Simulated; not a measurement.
# Si on Mg(0001): change of the work function

Wanted: Δφ(θ) for Si/Mg(0001), starting from the fcc site.

Calculated with an electronic-structure code; plane-wave DFT, PBE, built-in PAW.

Most raw output is cut from this account.

## 1. The starting structure

The cell holds 4 atoms: 4 Mg. Its edges and angles: a = 3.210 Å, b = 3.210 Å, c = 25.820 Å, α = 90.0°, β = 90.0°, γ = 60.0°. Vacuum lies along c.

## 2. The clean slab

The bare slab comes first, as the zero from which every change is counted. The two lowest layers are held at bulk places and the upper ones relax. The dipole correction removes the false field that a one-sided slab makes across the periodic vacuum, so each face gets a flat vacuum level of its own.

The input, input.yaml:

```yaml
crystal:
  lattice:
    - [3.21, 0.0, 0.0]
    - [1.605, 2.7799415461, 0.0]
    - [0.0, 0.0, 25.81956]
  atoms:
    - { symbol: Mg, position: [0.6666666667, 0.6666666667, 0.3485729424] }
    - { symbol: Mg, position: [0.0, 0.0, 0.4495243141] }
    - { symbol: Mg, position: [0.6666666667, 0.6666666667, 0.5504756859] }
    - { symbol: Mg, position: [0.0, 0.0, 0.6514270576] }
kpoints:
  mp_grid: { grid: [12, 12, 1] }
hamiltonian:
  xc: pbe
scf:
  occupations: { method: fermi_dirac, width: 0.1 }
  convergence: { dr2_threshold: 1.0e-08 }
efield:
  axis: 3
  dipole_correction: true
  ramp_position: 0.97
  ramp_width: 0.06
relax:
  f_tol: 0.02
  max_steps: 60
  constraints: [{ sites: [0, 1] }]
output:
  write_potential: true
  write_density: true
  volumetric_format: npy
```

Started as:

```bash
$ dft run input.yaml --threads 4 --pin off --max-ram 16384MiB --backend cpu --events-out ev --progress --plain --runs-dir out
```

The job ended after 3.8 s (4 threads of Arm Neoverse V1, shared host; peak memory 0.5 GiB).

Step by step:

```csv
step,energy less that of the first step (eV),largest force component (eV/Å)
1,0.0000,0.0442
2,-0.0007,0.0154
```

Forces are held to the 6 operations that the run works with; a distortion that breaks them can't arise in this run.

The atoms that moved most (Å):

```csv
atom,dx,dy,dz,length
Mg4,0.000,0.000,0.029,0.029
Mg3,0.000,0.000,0.005,0.005
```

The relaxed structure:

```xyz
4
Lattice="3.2100 0.0000 0.0000 1.6050 2.7799 0.0000 0.0000 0.0000 25.8196" Properties=species:S:1:pos:R:3
Mg    3.2100    1.8533    9.0000
Mg    0.0000    0.0000   11.6065
Mg    3.2100    1.8533   14.2181
Mg    0.0000    0.0000   16.8482
```

This step gave:

| Quantity | Value |
| --- | --- |
| energy at zero smearing | -7694.5790 eV |
| work function, upper face | 3.787 eV |
| dipole along the normal | 2.19e-4 e·Å |

Running mean over 2.60652 Å of the planar mean; the ramp of the sawtooth is left out. Electron's electrostatic potential energy less the Fermi level against z:

```csv
z (Å),electron's electrostatic potential energy less the Fermi level (eV)
3.5,3.79
4.0,3.79
4.5,3.79
5.0,3.78
5.5,3.74
6.0,3.64
6.5,3.35
7.0,2.60
7.5,0.686
8.0,-2.09
8.5,-3.58
9.0,-4.02
9.5,-4.07
10.0,-4.04
10.5,-4.02
11.0,-4.01
11.5,-4.00
12.0,-3.99
12.5,-3.98
13.0,-3.98
13.5,-3.99
14.0,-4.00
14.5,-3.99
15.0,-3.95
15.5,-3.89
16.0,-3.97
16.5,-4.06
17.0,-3.95
17.5,-3.30
18.0,-1.31
18.5,1.45
19.0,2.90
19.5,3.47
20.0,3.68
20.5,3.75
21.0,3.78
21.5,3.78
22.0,3.79
22.5,3.79
```

The relaxation took 2 steps and lowered the energy by 7.4e-4 eV; the largest force on the free atoms ends at 0.015 eV/Å.

The work function of the upper face is 3.79 eV.

## 3. The covered slab, k-mesh 4×4×1, coverage 0.111 ML

System of this step: Si/Mg(0001). The cell holds 37 atoms: 36 Mg and 1 Si. Cell: a = 9.630 Å, b = 9.630 Å, c = 27.666 Å, α = 90.0°, β = 90.0°, γ = 60.0°. Vacuum lies along c.

The clean slab as it ended is repeated in the plane and the adsorbate is set on one face; the cell's size fixes the coverage, and the k-mesh shrinks with it to keep the sampling density about even. Adsorbate and upper layers relax, since the dipole depends on the height.

The input, input.yaml:

```yaml
crystal:
  lattice:
    - [9.6299999999, 0.0, 0.0]
    - [4.815, 8.3398246384, 0.0]
    - [0.0, 0.0, 27.6655082861]
  atoms:
    - { symbol: Mg, position: [0.2222222222, 0.2222222222, 0.3253148255] }
    - { symbol: Mg, position: [0.0, 0.0, 0.4195303364] }
    - { symbol: Mg, position: [0.2222222222, 0.2222222222, 0.5139301013] }
    - { symbol: Mg, position: [0.0, 0.0, 0.6089982737] }
    - { symbol: Mg, position: [0.2222222222, 0.5555555556, 0.3253148255] }
    - { symbol: Mg, position: [0.0, 0.3333333333, 0.4195303364] }
    - { symbol: Mg, position: [0.2222222222, 0.5555555556, 0.5139301013] }
    - { symbol: Mg, position: [0.0, 0.3333333333, 0.6089982737] }
[... 25 atom lines left out ...]
    - { symbol: Mg, position: [0.6666666667, 0.6666666667, 0.4195303364] }
    - { symbol: Mg, position: [0.8888888889, 0.8888888889, 0.5139301013] }
    - { symbol: Mg, position: [0.6666666667, 0.6666666667, 0.6089982737] }
    - { symbol: Si, position: [0.1111111111, 0.1111111111, 0.6746851745] }
kpoints:
  mp_grid: { grid: [4, 4, 1] }
hamiltonian:
  xc: pbe
scf:
  occupations: { method: fermi_dirac, width: 0.1 }
  convergence: { dr2_threshold: 1.0e-08 }
efield:
  axis: 3
  dipole_correction: true
  ramp_position: 0.97
  ramp_width: 0.06
relax:
  f_tol: 0.02
  max_steps: 60
  constraints:
    - { sites: [0, 1, 4, 5, 8, 9, 12, 13, 16, 17, 20, 21, 24, 25, 28, 29, 32, 33] }
output:
  write_potential: true
  write_density: true
  volumetric_format: npy
```

Elapsed: 3.2 min, on 4 threads; peak memory 7.8 GiB; 10 min of CPU time.

Step by step:

```csv
step,energy less that of the first step (eV),largest force component (eV/Å)
1,0.0000,0.3358
2,-0.0329,0.0494
3,-0.0357,0.0095
```

Forces are held to the 6 operations that the run works with; a distortion that breaks them can't arise in this run.

The atoms that moved most (Å):

```csv
atom,dx,dy,dz,length
Mg4,-0.054,-0.031,-0.018,0.065
Mg16,0.054,-0.031,-0.018,0.065
Mg8,0.000,0.063,-0.018,0.065
Mg32,-0.001,0.000,0.047,0.047
Mg24,0.000,-0.001,0.047,0.047
Mg20,0.001,0.000,0.047,0.047
Mg36,0.012,0.007,-0.033,0.035
Mg28,0.000,-0.014,-0.033,0.035
```

The relaxed structure:

```xyz
37
Lattice="9.6300 0.0000 0.0000 4.8150 8.3398 0.0000 0.0000 0.0000 27.6655" Properties=species:S:1:pos:R:3
Mg    3.2100    1.8533    9.0000
Mg    0.0000    0.0000   11.6065
Mg    3.2188    1.8584   14.2000
Mg   -0.0542   -0.0313   16.8299
Mg    4.8150    4.6332    9.0000
Mg    1.6050    2.7799   11.6065
Mg    4.8193    4.6308   14.2289
Mg    1.6050    2.8426   16.8299
Mg    6.4200    7.4132    9.0000
Mg    3.2100    5.5599   11.6065
Mg    6.4200    7.4031   14.2000
Mg    3.1983    5.5667   16.8156
Mg    6.4200    1.8533    9.0000
Mg    3.2100    0.0000   11.6065
Mg    6.4200    1.8582   14.2289
Mg    3.2642   -0.0313   16.8299
Mg    8.0250    4.6332    9.0000
Mg    4.8150    2.7799   11.6065
Mg    8.0207    4.6308   14.2289
Mg    4.8157    2.7804   16.8949
Mg    9.6300    7.4132    9.0000
Mg    6.4200    5.5599   11.6065
Mg    9.6257    7.4157   14.2070
Mg    6.4200    5.5591   16.8949
Mg    9.6300    1.8533    9.0000
Mg    6.4200    0.0000   11.6065
Mg    9.6212    1.8584   14.2000
Mg    6.4200   -0.0135   16.8156
Mg   11.2350    4.6332    9.0000
Mg    8.0250    2.7799   11.6065
Mg   11.2350    4.6283   14.2070
Mg    8.0243    2.7804   16.8949
Mg   12.8400    7.4132    9.0000
Mg    9.6300    5.5599   11.6065
Mg   12.8443    7.4157   14.2070
Mg    9.6417    5.5667   16.8156
Si    1.6050    0.9266   18.6504
```

Numbers from this step:

| Property | Result |
| --- | --- |
| energy at zero smearing | -69885.6496 eV |
| work function, upper face | 4.296 eV |
| work function, lower face | 3.769 eV |
| dipole along the normal | -0.2336 e·Å |
| step between the vacuum levels | 0.5263 eV |

Running mean over 2.60652 Å of the planar mean; the ramp of the sawtooth is left out. Table of electron's electrostatic potential energy less the Fermi level by z:

```csv
z (Å),electron's electrostatic potential energy less the Fermi level (eV)
4,3.77
5,3.75
6,3.62
7,2.58
8,-2.09
9,-4.02
10,-4.04
11,-4.01
12,-4.01
13,-4.02
14,-4.01
15,-3.95
16,-3.95
17,-4.07
18,-1.86
19,2.41
20,3.69
21,4.23
22,4.29
23,4.30
24,4.30
```

The relaxation took 3 steps and lowered the energy by 0.036 eV; the largest force on the free atoms ends at 0.0095 eV/Å.

The covered face has 4.30 eV, +0.51 eV against the clean one; the bare back face has moved by -0.02 eV, a measure of how thin the slab is.

## 4. Adsorbate added, k-mesh 6×6×1, coverage 0.25 ML

System of this step: Si/Mg(0001). The cell holds 17 atoms: 16 Mg and 1 Si. Cell: a = 6.420 Å, b = 6.420 Å, c = 27.666 Å, α = 90.0°, β = 90.0°, γ = 60.0°. Vacuum lies along c.

Another coverage, to see how the dipoles act on each other as their distance changes.

The input, input.yaml:

```yaml
crystal:
  lattice:
    - [6.4199999999, 0.0, 0.0]
    - [3.21, 5.5598830922, 0.0]
    - [0.0, 0.0, 27.6655082861]
  atoms:
    - { symbol: Mg, position: [0.3333333333, 0.3333333333, 0.3253148255] }
    - { symbol: Mg, position: [0.0, 0.0, 0.4195303364] }
    - { symbol: Mg, position: [0.3333333333, 0.3333333333, 0.5139301013] }
    - { symbol: Mg, position: [0.0, 0.0, 0.6089982737] }
    - { symbol: Mg, position: [0.3333333333, 0.8333333333, 0.3253148255] }
    - { symbol: Mg, position: [0.0, 0.5, 0.4195303364] }
    - { symbol: Mg, position: [0.3333333333, 0.8333333333, 0.5139301013] }
    - { symbol: Mg, position: [0.0, 0.5, 0.6089982737] }
    - { symbol: Mg, position: [0.8333333333, 0.3333333333, 0.3253148255] }
    - { symbol: Mg, position: [0.5, 0.0, 0.4195303364] }
    - { symbol: Mg, position: [0.8333333333, 0.3333333333, 0.5139301013] }
    - { symbol: Mg, position: [0.5, 0.0, 0.6089982737] }
    - { symbol: Mg, position: [0.8333333333, 0.8333333333, 0.3253148255] }
    - { symbol: Mg, position: [0.5, 0.5, 0.4195303364] }
    - { symbol: Mg, position: [0.8333333333, 0.8333333333, 0.5139301013] }
    - { symbol: Mg, position: [0.5, 0.5, 0.6089982737] }
    - { symbol: Si, position: [0.1666666667, 0.1666666667, 0.6746851745] }
kpoints:
  mp_grid: { grid: [6, 6, 1] }
hamiltonian:
  xc: pbe
scf:
  occupations: { method: fermi_dirac, width: 0.1 }
  convergence: { dr2_threshold: 1.0e-08 }
efield:
  axis: 3
  dipole_correction: true
  ramp_position: 0.97
  ramp_width: 0.06
relax:
  f_tol: 0.02
  max_steps: 60
  constraints: [{ sites: [0, 1, 4, 5, 8, 9, 12, 13] }]
output:
  dos: { projected: true, e_range: [-8, 4] }
  write_potential: true
  write_density: true
  volumetric_format: npy
  elf: true
```

The job ended after 56 s (4 threads; peak memory 2.4 GiB; 3.7 min of CPU time).

Relaxation path:

```csv
step,energy less that of the first step (eV),largest force component (eV/Å)
1,0.0000,0.3211
2,-0.0295,0.1010
3,-0.0361,0.0569
4,-0.0387,0.0078
```

Forces are held to the 6 operations that the run works with; a distortion that breaks them can't arise in this run.

The atoms that moved most (Å):

```csv
atom,dx,dy,dz,length
Mg16,0.000,0.000,0.198,0.198
Mg8,0.000,0.035,-0.050,0.061
Mg12,0.030,-0.017,-0.050,0.061
Mg4,-0.030,-0.017,-0.050,0.061
Mg7,0.000,-0.016,-0.019,0.025
Mg11,-0.014,0.008,-0.019,0.025
Mg3,0.014,0.008,-0.019,0.025
Si17,0.000,0.000,-0.014,0.014
```

The relaxed structure:

```
Mg Si
1.0
     6.42000    0.00000    0.00000
     3.21000    5.55988    0.00000
     0.00000    0.00000   27.66551
Mg Si
16 1
Direct
  0.33333 0.33333 0.32531
  0.00000 0.00000 0.41953
  0.33478 0.33478 0.51325
  0.99686 0.99686 0.60719
  0.33333 0.83333 0.32531
  0.00000 0.50000 0.41953
  0.33478 0.83044 0.51325
  0.99686 0.50627 0.60719
  0.83333 0.33333 0.32531
  0.50000 0.00000 0.41953
  0.83044 0.33478 0.51325
  0.50627 0.99686 0.60719
  0.83333 0.83333 0.32531
  0.50000 0.50000 0.41953
  0.83333 0.83333 0.51427
  0.50000 0.50000 0.61617
  0.16667 0.16667 0.67417
```

Numbers from this step:

```yaml
energy_at_zero_smearing: -31412.7216 eV
work_function_upper_face: 4.746 eV
work_function_lower_face: 3.772 eV
dipole_along_the_normal: -0.1920 e·Å
step_between_the_vacuum_levels: 0.9736 eV
```

The density of states has structure finer than the step of the table below, so its rows give means over 0.5 eV, whole bins alone (the curve runs from -8 to 1.98 eV). Peaks (eV: height): -1.71: 28.4, -1.02: 19.1, -0.84: 14.0, -0.33: 29.2, -0.12: 21.6, 0.36: 14.5, 1.23: 21.3.

Density of states against energy, zero at the Fermi level; means over each step:

```csv
energy (eV),density of states (states/eV a cell)
-7.5,0
-7.0,3.55
-6.5,0.500
-6.0,1.60
-5.5,2.50
-5.0,3.56
-4.5,2.30
-4.0,5.88
-3.5,3.74
-3.0,6.57
-2.5,4.72
-2.0,7.67
-1.5,7.47
-1.0,9.37
-0.5,7.49
0.0,8.29
0.5,8.54
1.0,9.17
1.5,9.21
```

Projected DOS per atom over height of the atomic layer and energy from the Fermi level. Layers: Mg4 Mg4 Mg4 Mg4 Si from below.

Values in states/eV, 22 rows by 5 columns, each cell a mean:
```
0.09 0.10 0.11 0.10 0.52
0.16 0.14 0.13 0.15 0.68
0.16 0.13 0.10 0.14 0.75
0.16 0.11 0.14 0.16 1.24
0.15 0.13 0.17 0.13 1.36
0.13 0.13 0.11 0.10 1.76
0.27 0.27 0.22 0.21 1.72
0.22 0.20 0.22 0.13 1.03
0.38 0.34 0.32 0.34 1.05
0.31 0.24 0.25 0.29 0.55
0.31 0.32 0.30 0.28 0.34
0.31 0.25 0.24 0.29 0.24
0.27 0.25 0.25 0.22 0.18
0.32 0.28 0.26 0.29 0.23
0.15 0.17 0.18 0.10 0.08
0.21 0.23 0.31 0.13 0.15
0.12 0.21 0.23 0.04 0.12
0.06 0.19 0.13 0.01 0.07
0.03 0.09 0.05 0.00 0.05
0.00 0.00 0.02 0.26 2.77
0.00 0.00 0.01 0.04 0.30
0.00 0.00 0.00 0.00 0.00
```
Columns: height of the atomic layer (Å) from 9 to 18.7 (not evenly spaced); rows upwards: energy from the Fermi level (eV) from -7.96 to 1.95.

Electrostatic potential energy in the ca plane at fractional y = 0.000, with atoms of Mg within 0.2 Å of it. With pseudopotentials it is smooth inside the atoms' cores, unlike the true potential.

Ten even steps from '0' (-49 eV) to '9' (4 eV), each cell a mean:
```
99850016899999998610048999999999999999999999
99875468899999999863478999999999999999999999
99988888999888899888889999999999999999999999
89999999998878899999999999999999999999999999
89999999998878899999999999999999999999999999
99988888999888899887889999999999999999999999
99875357899999999853478999999999999999999999
99850016899999998610048999999999999999999999
99840005899999998610038999999999999999999999
99862137899999998741268999999999999999999999
99987678999888999877788888999999999999999999
99998889998888899998999888899999999999999999
89999999998878899999999877899999999999999999
99998889998888899998999888899999999999999999
99987678999888999877788888999999999999999999
99862137899999998741268999999999999999999999
99840005899999998600038999999999999999999999
```
Columns run along c (16.0 Å, from fractional 0.36 to 0.93 of the cell; values clipped at the 3rd and 97th percentile), rows up along a (6.4 Å). Atoms in or near the plane, at fractional coordinates: Mg at (0.42, 0.00), Mg at (0.61, 0.00), Mg at (0.42, 0.50), Mg at (0.61, 0.51).

Valence density in the ca plane at fractional y = 0.000, with atoms of Mg within 0.2 Å of it. It is the smooth field of the valence electrons, not physical close to the nuclei.

Values in e/Å³, 9 rows by 16 columns, each cell a mean:
```
 0  4  3  0  0  0  2  5  0  0  0  0  0  0  0  0
 0  0  0  0  0  0  0  0  0  0  0  0  0  0  0  0
 0  0  0  0  0  0  0  0  0  0  0  0  0  0  0  0
 0  2  1  0  0  0  1  3  0  0  0  0  0  0  0  0
 0  8  6  0  0  0  3 11  0  0  0  0  0  0  0  0
 0  0  0  0  0  0  0  1  0  0  0  0  0  0  0  0
 0  0  0  0  0  0  0  0  0  0  0  0  0  0  0  0
 0  0  0  0  0  0  0  0  0  0  0  0  0  0  0  0
 0  7  5  0  0  0  3  8  0  0  0  0  0  0  0  0
```
Columns run along c (16.0 Å, from fractional 0.36 to 0.93 of the cell), rows up along a (6.4 Å). Atoms in or near the plane, at fractional coordinates: Mg at (0.42, 0.00), Mg at (0.61, 0.00), Mg at (0.42, 0.50), Mg at (0.61, 0.51).

ELF in the ca plane at fractional y = 0.000, with atoms of Mg within 0.2 Å of it. It is the smooth field of the valence electrons, not physical close to the nuclei.

Ten even steps from '0' (0.00) to '9' (0.88), each cell a mean:
```
65124341267777763143420343221000000000000000
65302211466555664113201331100000000000000000
45531123554212455421124321000000000000000000
35565555552000246666665310000000000000000000
35565555552000246666665310000000000000000000
45531113554212455421123321000000000000000000
65312311466555664113211332100000000000000000
65124341267777763143420443221000000000000000
75124241267788762143331566543210000000000000
65213431366777763024313788776421000000000000
55411112455434564211137899998642100000000000
35554345553101354433578899999753100000000000
34566666542000244455678899999853100000000000
35554345553101354433578899999753100000000000
55410102455434564201137899998642100000000000
65213431366777763024313788776421000000000000
75124241267788762143331566543210000000000000
```
Columns run along c (16.0 Å, from fractional 0.36 to 0.93 of the cell), rows up along a (6.4 Å). Atoms in or near the plane, at fractional coordinates: Mg at (0.42, 0.00), Mg at (0.61, 0.00), Mg at (0.42, 0.50), Mg at (0.61, 0.51).

The relaxation took 4 steps and lowered the energy by 0.039 eV; the largest force on the free atoms ends at 0.0078 eV/Å.

By hand: a sheet of dipoles makes a step −p/(ε₀A) in the electron's potential. With e/ε₀ = 180.95 V·Å, p = -0.1920 e·Å and A = 35.69 Å², that is −180.95 × (-0.1920) / 35.69 = +0.974 eV, and the two vacuum levels of the run differ by +0.974 eV.

The covered face has 4.75 eV, +0.96 eV against the clean one; the bare back face has moved by -0.02 eV, a measure of how thin the slab is.

(Part 1 of 2 ends here.)

[Logs are printed without paths, hosts, clocks, repeated set-up lines and the standing remarks that a program may print on its own settings, such as how far it seeks lower states.]

[Hosts, paths, dates, database ids (printed as entryN), source tags and the programs' standing remarks are cut or masked in the printed files.]

[Maps of the electrostatic potential energy from the program leave out the sawtooth potential of an applied field or a dipole correction, so their vacuum need not be flat; planar profiles and work functions include it.]

[The density of states shown here was stored with 400 of the rows of the run's finer table, so its peaks can read low, often by over a quarter, or be missed, and its means over a window can be off by a tenth or more.]
